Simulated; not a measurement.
LuSe in the rocksalt structure

The computed numbers are results of HSE06, scalar-relativistic (no spin polarisation) in a plane-wave PAW code at 420 eV, Γ-centred 6×6×6 mesh, 0.05 eV Gaussian smearing. The datasets are the program's generated set soft_2.

```
Lu Se
1.0
     0.00000    2.80989    2.80989
     2.80989    0.00000    2.80989
     2.80989    2.80989    0.00000
Lu Se
1 1
Cartesian
  2.8099 2.8099 2.8099
  0.0000 0.0000 0.0000
```

The start was a prototype's sites filled with these elements; the Crystallography Open Database holds the compound in this structure.

The volume is at zero pressure for this level.

The cell has space group Fm-3m (read at 0.01 Å). In it the stress is 0.00, 0.00, 0.00, 0.00, 0.00, 0.00 GPa and the largest force component 0.000 eV/Å. Each change below starts from this cell, without further relaxation. Stress is in GPa, positive in compression, in the order xx, yy, zz, yz, xz, xy; energies are counted from the cell above and are free energies with the smearing's entropy, which match forces and stress in a metal.

What happens when atom 2 (Se) is moved by 0.08 Å along x?

The energy changes by 23.8 meV per cell, and the force on it along the shift is -0.602 eV/Å (−F/u = 7.52 eV/Å²). Stress: 0.93, -0.07, -0.07, 0.00, 0.00, 0.00.
```tsv
atom	Fx (eV/Å)	Fy	Fz
Lu1	0.602	0.000	0.000
Se2	-0.602	0.000	0.000
```
In a harmonic crystal the energy would rise by −½F·u = ½ × 7.52 × 0.08² eV = 24.1 meV, which matches.

A single strain component, atoms carried along, gave the stress 2.54, 0.17, 0.17, 0.00, 0.00, 0.00. Which component, and about how large?

An engineering strain of -1 % in xx; the energy changes by 3.4 meV per cell.

Scalar-relativistic only: spin–orbit splittings of the heavy atoms' levels are missing. The cell is a metal with an odd number of electrons, and spin polarisation wasn't tried. Pressures of hybrids are less tightly converged. For a metal under a hybrid functional this mesh is coarse.

Run times: 3 timed runs behind this (HSE06 single point; inputs of 2 atoms) took 34 s to 3 min of wall time each, on 4 threads of AMD EPYC 7R43 (Zen 3). Launch command: `dft run input.yaml --threads 4 --pin off --max-ram 8192MiB --backend cpu --events-out ev --progress --plain --runs-dir out`. The hosts were shared, so the times are rough. The program was a development build.
